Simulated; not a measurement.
## LaSi2Ir2 under several functionals and dispersion corrections (calculated)

Starting cell:

```cif
data_structure
_symmetry_space_group_name_H-M 'P 1'
_symmetry_Int_Tables_number 1
_cell_length_a 5.8716
_cell_length_b 5.8716
_cell_length_c 5.8716
_cell_angle_alpha 139.116
_cell_angle_beta 139.116
_cell_angle_gamma 59.198
_cell_volume 85.88
loop_
_atom_site_label
_atom_site_type_symbol
_atom_site_fract_x
_atom_site_fract_y
_atom_site_fract_z
_atom_site_occupancy
La1 La 0.00000 0.00000 0.00000 1
Ir1 Ir 0.75000 0.25000 0.50000 1
Ir2 Ir 0.25000 0.75000 0.50000 1
Si1 Si 0.37457 0.37457 0.00000 1
Si2 Si 0.62543 0.62543 0.00000 1
```

Plane waves and PAW, scalar-relativistic (no spin–orbit coupling), 8×8×8 k-mesh. No spin polarisation. In the setting of the table the starting cell (space group I4/mmm) has 5.872 × 5.872 × 5.872 Å, angles 139.1 / 139.1 / 59.2°. Each functional was followed to zero pressure with shape and atoms relaxed, then fitted over four more volumes within ±4 % of it.

What cell, stiffness and gap does each give?


| functional | V0 (Å³/atom) | cell | B0 (GPa) | B′ from the pressures | gap on the mesh | cutoff (eV) |
| --- | --- | --- | --- | --- | --- | --- |
| LDA | 16.95 | 5.861 × 5.861 × 5.861 Å, angles 139.3 / 139.3 / 58.9° | 164 | 6.0 | zero (metallic on this mesh) | 420 |
| PBEsol + D3(BJ) | 16.70 | 5.816 × 5.816 × 5.816 Å, angles 139.1 / 139.1 / 59.2° | 179 | 5.5 | zero (metallic on this mesh) | 420 |
| PBEsol | 17.25 | 5.899 × 5.899 × 5.899 Å, angles 139.4 / 139.4 / 58.8° | 158 | 6.0 | zero (metallic on this mesh) | 420 |

The volumes span 3.3 %, from PBEsol + D3(BJ) to PBEsol, and the stiffness falls as the cell grows. Pairwise dispersion terms leave out the screening by a metal's electrons, and so tend to pull metals in too far. Adding D3(BJ) to PBEsol pulls the cell in by 3.1 %.

Points behind the fit for PBEsol + D3(BJ):

| V (Å³/atom) | E − Emin (meV/atom) | P (GPa) |
| --- | --- | --- |
| 16.035 | 16.27 | 8.09 |
| 16.369 | 3.91 | 3.81 |
| 16.703 | 0.00 | -0.03 |
| 17.037 | 3.57 | -3.35 |
| 17.371 | 13.69 | -6.27 |

Run times: 18 of the runs behind this (inputs of 5 atoms) took 4.4 to 7.9 s of wall time each (median 7.1 s), on 8 threads of Arm Neoverse V1. For example: LDA fixed-volume relaxation (6 runs), 6.4 to 7.5 s each; PBEsol fixed-volume relaxation (6 runs), 6.2 to 7.8 s each. Launch command: `dft run input.yaml --threads 8 --pin off --max-ram 12288MiB --backend cpu --events-out ev --progress --plain --runs-dir out`. The times give a sense of scale, and aren't a controlled comparison. The hosts were shared with other jobs. The program was a development build.
